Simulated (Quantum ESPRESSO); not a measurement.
# N on fcc sites of Co(0001), stepped through the coverage, part 6 of 10

Aim: how the results for N on fcc sites of Co(0001) change with the coverage.

Quantum ESPRESSO 7.5; plane-wave DFT, PBE, GBRV ultrasoft pseudopotentials.

So far. Step 6 (Ground state, 0 ML): Inside the slab this potential holds the local part of the pseudopotentials, which can be repulsive at the nuclei; only its value in the vacuum has a meaning of its own. Step 7 (Relaxation with pw.x, 0.1667 ML): The relaxation lowers the energy by 35 meV an atom. On the free atoms the largest force ends at 0.037 eV/Å.

**8. Ground state, 0.1667 ML**

Input file m1.esm.in:

```
&control
  prefix = 'm1.esm'
  outdir = './out'
  pseudo_dir = './pseudo'
  calculation = 'scf'
  tprnfor = .true.
/
&system
  ibrav = 0
  nat = 19
  ntyp = 2
  ecutwfc = 40
  ecutrho = 200
  occupations = 'smearing'
  smearing = 'mv'
  degauss = 0.02
  assume_isolated = 'esm'
  esm_bc = 'bc1'
  nspin = 2
  starting_magnetization(1) = 0.28
/
&electrons
  conv_thr = 1e-07
  mixing_beta = 0.25
  electron_maxstep = 160
  mixing_mode = 'local-TF'
  mixing_ndim = 12
/
ATOMIC_SPECIES
  Co  58.9332  co_pbe_v1.2.uspp.F.UPF
  N   14.0070  n_pbe_v1.2.uspp.F.UPF
CELL_PARAMETERS angstrom
  7.47224547600000 0.00000000000000 0.00000000000000
  2.49074849200000 4.31410293701956 0.00000000000000
  0.00000000000000 0.00000000000000 19.22005779648325
ATOMIC_POSITIONS crystal
  Co  0.888888888900 0.833333333300 -0.132319789900
  Co  0.888888888900 0.333333333300 -0.132319789900
  Co  0.222222222200 0.833333333300 -0.132319789900
  Co  0.222222222200 0.333333333300 -0.132319789900
  Co  0.555555555600 0.833333333300 -0.132319789900
  Co  0.555555555600 0.333333333300 -0.132319789900
  Co  0.111111111100 0.166666666700 -0.027422320200
  Co  0.111111111100 0.666666666700 -0.027422320200
  Co  0.444444444500 0.166666666700 -0.027422320200
  Co  0.444444444500 0.666666666700 -0.027422320200
  Co  0.777777777800 0.166666666700 -0.027422320200
  Co  0.777777777800 0.666666666700 -0.027422320200
  Co  0.885440820400 0.832497855300 0.080528877500
  Co  0.884504722500 0.339815968000 0.080714499900
  Co  0.225468140600 0.832959831200 0.080299191500
  Co  0.226218773000 0.329459414600 0.073975863700
  Co  0.555883472200 0.832887178200 0.074821712000
  Co  0.551454359400 0.337187270000 0.074361002800
  N   0.000688530100 -0.001035853400 0.132319789900
K_POINTS automatic
  4 5 1 0 0 0
```

Launch:

```sh
OMP_NUM_THREADS=1 mpirun -n 8 pw.x -nk 1 -in m1.esm.in > m1.esm.out
```

What it wrote:

```text
[banner, memory and clock lines left out]
Program PWSCF v.7.5 starts
[...]
number of electrons       =       311.00
     number of Kohn-Sham states=          187
     kinetic-energy cutoff     =      40.0000  Ry
     charge density cutoff     =     200.0000  Ry
[...]
number of k points=    11  Marzari-Vanderbilt smearing, width (Ry)=  0.0200
[...]
Dense  grid:   199569 G-vectors     FFT dimensions: (  64,  45, 180)
[...]
negative rho (up, down):  2.655E-04 1.498E-04
     Starting wfcs are  238 randomized atomic wfcs
[...]
negative rho (up, down):  1.269E-01 1.037E-01
[...]
estimated scf accuracy    <     243.17548280 Ry
     total magnetization       =    30.21 Bohr mag/cell
     absolute magnetization    =    34.52 Bohr mag/cell
[...]
negative rho (up, down):  2.537E-01 2.295E-01
[...]
estimated scf accuracy    <      77.79730698 Ry
     total magnetization       =    44.43 Bohr mag/cell
     absolute magnetization    =    45.89 Bohr mag/cell
[...]
negative rho (up, down):  2.623E-01 2.423E-01
[...]
estimated scf accuracy    <       7.31424465 Ry
     total magnetization       =    37.14 Bohr mag/cell
     absolute magnetization    =    38.86 Bohr mag/cell
[...]
negative rho (up, down):  2.673E-01 2.497E-01
[...]
estimated scf accuracy    <       3.07778576 Ry
     total magnetization       =    35.02 Bohr mag/cell
     absolute magnetization    =    39.03 Bohr mag/cell
[...]
negative rho (up, down):  2.571E-01 2.058E-01
[...]
estimated scf accuracy    <       1.58252005 Ry
     total magnetization       =    32.34 Bohr mag/cell
     absolute magnetization    =    35.54 Bohr mag/cell
[...]
negative rho (up, down):  2.573E-01 1.989E-01
[...]
estimated scf accuracy    <       0.97157398 Ry
     total magnetization       =    32.84 Bohr mag/cell
     absolute magnetization    =    36.31 Bohr mag/cell
[...]
negative rho (up, down):  2.959E-01 1.526E-01
[...]
estimated scf accuracy    <       1.50357640 Ry
     total magnetization       =    33.24 Bohr mag/cell
     absolute magnetization    =    36.61 Bohr mag/cell
[...]
negative rho (up, down):  4.455E-01 7.182E-02
[...]
estimated scf accuracy    <       3.97796786 Ry
     total magnetization       =    33.08 Bohr mag/cell
     absolute magnetization    =    36.99 Bohr mag/cell
[...]
negative rho (up, down):  5.466E-01 4.400E-02
[...]
estimated scf accuracy    <       6.33707413 Ry
     total magnetization       =    32.01 Bohr mag/cell
     absolute magnetization    =    36.76 Bohr mag/cell
[...]
negative rho (up, down):  5.099E-01 5.271E-02
[...]
estimated scf accuracy    <       8.95092358 Ry
     total magnetization       =    31.95 Bohr mag/cell
     absolute magnetization    =    36.99 Bohr mag/cell
[...]
negative rho (up, down):  1.822E-01 2.166E-01
[...]
estimated scf accuracy    <       7.81735824 Ry
     total magnetization       =    31.94 Bohr mag/cell
     absolute magnetization    =    36.79 Bohr mag/cell
[...]
negative rho (up, down):  5.866E-02 3.533E-01
[...]
estimated scf accuracy    <       2.12142009 Ry
     total magnetization       =    31.75 Bohr mag/cell
     absolute magnetization    =    35.26 Bohr mag/cell
[...]
negative rho (up, down):  4.998E-03 1.102E-03
[...]
estimated scf accuracy    <       0.00004365 Ry
     total magnetization       =    29.67 Bohr mag/cell
     absolute magnetization    =    32.83 Bohr mag/cell
[...]
negative rho (up, down):  1.015E-03 2.483E-03
[...]
estimated scf accuracy    <       0.00008644 Ry
     total magnetization       =    29.66 Bohr mag/cell
     absolute magnetization    =    32.83 Bohr mag/cell
[...]
negative rho (up, down):  6.852E-05 2.589E-03
[...]
estimated scf accuracy    <       0.00001823 Ry
     total magnetization       =    29.66 Bohr mag/cell
     absolute magnetization    =    32.83 Bohr mag/cell
[...]
negative rho (up, down):  1.294E-04 1.593E-03
[...]
estimated scf accuracy    <       0.00000817 Ry
     total magnetization       =    29.66 Bohr mag/cell
     absolute magnetization    =    32.83 Bohr mag/cell
[...]
negative rho (up, down):  7.886E-05 1.578E-03
[...]
estimated scf accuracy    <       0.00000537 Ry
     total magnetization       =    29.66 Bohr mag/cell
     absolute magnetization    =    32.83 Bohr mag/cell
[...]
negative rho (up, down):  1.020E-04 4.983E-04
[...]
estimated scf accuracy    <       0.00000118 Ry
     total magnetization       =    29.66 Bohr mag/cell
     absolute magnetization    =    32.82 Bohr mag/cell
[...]
negative rho (up, down):  1.074E-04 3.469E-04
[...]
estimated scf accuracy    <       0.00000039 Ry
     total magnetization       =    29.66 Bohr mag/cell
     absolute magnetization    =    32.82 Bohr mag/cell
[...]
negative rho (up, down):  1.023E-04 3.531E-04
[...]
estimated scf accuracy    <       0.00000019 Ry
     total magnetization       =    29.66 Bohr mag/cell
     absolute magnetization    =    32.82 Bohr mag/cell
[...]
negative rho (up, down):  1.404E-04 1.995E-04
[...]
estimated scf accuracy    <       0.00000016 Ry
     total magnetization       =    29.66 Bohr mag/cell
     absolute magnetization    =    32.82 Bohr mag/cell
[...]
negative rho (up, down):  1.695E-04 1.444E-04
[...]
the Fermi energy is    -5.2071 ev
!    total energy              =   -5392.31544945 Ry
     estimated scf accuracy    <       0.00000007 Ry
     smearing contrib. (-TS)   =       0.00008000 Ry
     internal energy E=F+TS    =   -5392.31552946 Ry
[...]
one-electron contribution =   36456.08912332 Ry
     hartree contribution      =  -18296.21065960 Ry
     xc contribution           =    -592.72186653 Ry
     ewald contribution        =  -22959.47212665 Ry
     total magnetization       =    29.66 Bohr mag/cell
     absolute magnetization    =    32.82 Bohr mag/cell
     convergence has been achieved in  52 iterations
     negative rho (up, down):  1.695E-04 1.444E-04
[...]
Total force =     0.040619     Total SCF correction =     0.001112
[...]
```

Run time: 63 min. Hardware: 8 MPI ranks of Arm Neoverse N1, shared host; peak memory 2.6 GiB; 8.2 h of CPU time.

This step gave:

```
free energy                                                    : -73366.1892 eV
Fermi energy                                                   : -5.207 eV
magnetization                                                  : 29.66 μB
vacuum line at the lower end of the cell, over the Fermi level : 5.073 eV
vacuum line at the upper end of the cell, over the Fermi level : 5.341 eV
```

Inside the slab this potential holds the local part of the pseudopotentials, which can be repulsive at the nuclei; only its value in the vacuum has a meaning of its own.

(Continued in part 7 of 10.)

[Logs are printed without paths, hosts, clocks, repeated set-up lines and the standing remarks that a program may print on its own settings, such as how far it seeks lower states.]

[Hosts, paths, dates, database ids (printed as entryN), source tags and the programs' standing remarks are cut or masked in the printed files.]

[Maps of the electrostatic potential energy from the unnamed code leave out the sawtooth potential of an applied field or a dipole correction, so their vacuum need not be flat; planar profiles and work functions include it.]
